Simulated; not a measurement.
A crystal relaxed with r2SCAN in a PAW code has space group R-3m:H (No. 166) and a = 3.690 Å, c = 18.230 Å.

| atom | site | x | y | z |
| --- | --- | --- | --- | --- |
| Xx | 3a | 0.0000 | 0.0000 | 0.0000 |
| Sc | 3b | 0.6667 | 0.3333 | 0.8333 |
| S | 6c | 0.3333 | 0.6667 | 0.9133 |

r2SCAN gives an indirect gap of 1.87 eV, from Γ to F; the least direct gap is 2.80 eV at Γ. HSE06 gives an indirect gap of 2.52 eV, from Γ to F; the least direct gap is 3.64 eV at Γ. The PBE gap is indirect, 1.51 eV (Γ to F), below the direct gap of 2.42 eV at Γ. Meshes: r2SCAN 8×8×8, HSE06 6×6×6, PBE 8×8×8. r2SCAN's ε∞ is 6.7 along x and y, 5.1 along z.

Problem. Which element is Xx?
A. K
B. Cu
C. Rb
D. Li

Solution. D. Xx is Li: an ordered 4-atom cell of LiScS2 on the rocksalt lattice (R-3m). Around Li lie 6 S at 2.65 Å; around Sc lie 6 S at 2.58 Å; around S lie 3 Sc at 2.58 Å and 3 Li at 2.65 Å.

These are computed values for a spin-unpolarised cell that may be hypothetical; none is a measurement.

Run times: 8 timed runs behind this (inputs of 4 atoms) needed 3.2 s to 4 min of wall time each (median 16 s), on 2 threads (processor not recorded). Among them: PBE band structure, 3.7 s; HSE06 single point, 3.9 min. The times give a sense of scale, and aren't a controlled comparison. The program was a development build.
